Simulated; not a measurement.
The calculation used an electronic-structure code, DFT PBE, scalar-relativistic, plane waves, PAW. Settings: cutoff 420 eV, Γ-centred meshes spaced at most about 0.3 Å⁻¹, and about 0.25 Å⁻¹ or finer for metals (2π included), Gaussian smearing. No spin polarisation in the final relaxations.

These are static total energies at zero pressure.

Two relaxed structures of TaAl2N3:

A.

```xyz
6
Lattice="1.4574 0.8415 7.5664 -1.4574 0.8415 7.5664 0.0000 -1.6829 7.5664" Properties=species:S:1:pos:R:3 pbc="T T T"
Ta    0.0000    0.0000   11.9945
Al    0.0000    0.0000   22.1273
Al    0.0000    0.0000    9.3335
N     0.0000    0.0000   15.7678
N     0.0000    0.0000    5.8888
N     0.0000    0.0000    2.9831
```

B.

```xyz
6
Lattice="5.0032 0.0000 0.0000 -2.5016 4.3329 0.0000 0.0000 0.0000 2.7284" Properties=species:S:1:pos:R:3 pbc="T T T"
Ta    0.0000    0.0000    1.3642
Al    0.0000    2.8886    1.3642
Al    2.5016    1.4443    1.3642
N     0.8419    1.4583    0.0000
N    -1.6596    2.8746    0.0000
N     3.3193    0.0000    0.0000
```

Task: Which form is favoured at zero pressure, and by what margin per atom?

Result: A is lower, by 0.57 eV/atom. A has space group R3m (No. 160), 9.3 Å³/atom and a gap of 1.68 eV on its mesh; B has Ta and Al ordered on tungsten carbide sites, space group P-62m (No. 189), 9.9 Å³/atom and no gap. The denser one is the lower, and pressure would at first widen the difference. In A, around Ta lie 6 N at 2.22–2.23 Å, 1 Al at 2.66 Å, 6 Ta at 2.91 Å and 3 Al at 3.07 Å; around Al on its first site lie 6 N at 2.01–2.07 Å, 9 Al at 2.88–2.91 Å and 3 Ta at 3.07 Å; N on its first site is surrounded by 6 Al at 2.03–2.07 Å; 3 more sites not described. In B, around Ta lie 6 N at 2.17 Å, 2 Ta at 2.73 Å and 6 Al at 2.89 Å; Al has 6 N at 2.15 Å, 5 Al at 2.73–2.89 Å and 3 Ta at 2.89 Å; around N lie 4 Al at 2.15 Å and 2 Ta at 2.17 Å. Both come from invented guesses.

These runs have no spin–orbit coupling, which can matter for Ta. Kohn–Sham gaps at this level usually fall short of measured ones. Cells relaxed within their symmetry can be saddle points.

Of two of the runs behind this (PBE cell relaxation; inputs of 6 atoms), the shorter took 93 s of wall time and the longer 2.3 min, on one thread of Arm Neoverse V1. Launch command: `dft run input.yaml --threads 1 --pin off --max-ram 2560MiB --backend cpu --events-out ev --progress --plain --runs-dir out`. The hosts were shared, and the program was a development build.
